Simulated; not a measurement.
**LuBi (zincblende): gap against strain (xy shear, engineering strain (angle))**

LuBi (zincblende), relaxed with r2SCAN in a plane-wave code, then strained (xy shear, engineering strain (angle); angles, axes as in the cell below) with the atoms relaxed again within the symmetry that is left. The symmetry is F-43m (No. 216, cubic); conventional cell a = 6.925 Å, 41.51 Å³ an atom. Around Lu lie 4 Bi at 3.00 Å; around Bi lie 4 Lu at 3.00 Å. Simulation only: spin-unpolarised, and no claim that this is the phase found in nature.

```xyz
2
Lattice="0.0000 3.4624 3.4624 3.4624 0.0000 3.4624 3.4624 3.4624 0.0000" Properties=species:S:1:pos:R:3 pbc="T T T"
Lu    0.0000    0.0000    0.0000
Bi    1.7312    1.7312    1.7312
```

Gaps are the least over each mesh (r2SCAN 6×6×6, HSE06 4×4×4 when unstrained) and the special points, which keep their unstrained names; stress is the change from the unstrained cell, compression positive.

```tsv
strain (%)	gap, r2SCAN (eV)	gap, HSE06 (eV)	edges, HSE06	xy stress, r2SCAN (GPa)	energy rise, r2SCAN (meV/atom)
-1.76	1.748	2.067	X	+0.15	0.3
-1.0	1.777	2.099	X	+0.09	0.1
0.0	1.814	2.138	X	0.00	0.0
+2.42	1.721	–	–	-0.21	0.6
+3.97	1.655	1.969	X	-0.34	1.7
+4.34	1.639	1.951	X	-0.37	2.1
```

Spin-orbit coupling is left out; in compounds of Pb, Bi, Tl or Hg it can lower a gap by up to about 1 eV, split its edges or invert the bands.

The meshes of the hybrids are coarse, so their gaps aren't converged to the digits shown.

Wall time of the runs with 2 atoms in the input: r2SCAN single point (6 runs), 8 to 26 s each; HSE06 single point (5 runs), 44 s to 2.4 min each. They ran on 2 to 4 threads of Arm Neoverse N1 (where recorded). This isn't a like-for-like benchmark. Some hosts were shared, so the times are rough. The program was a development build.
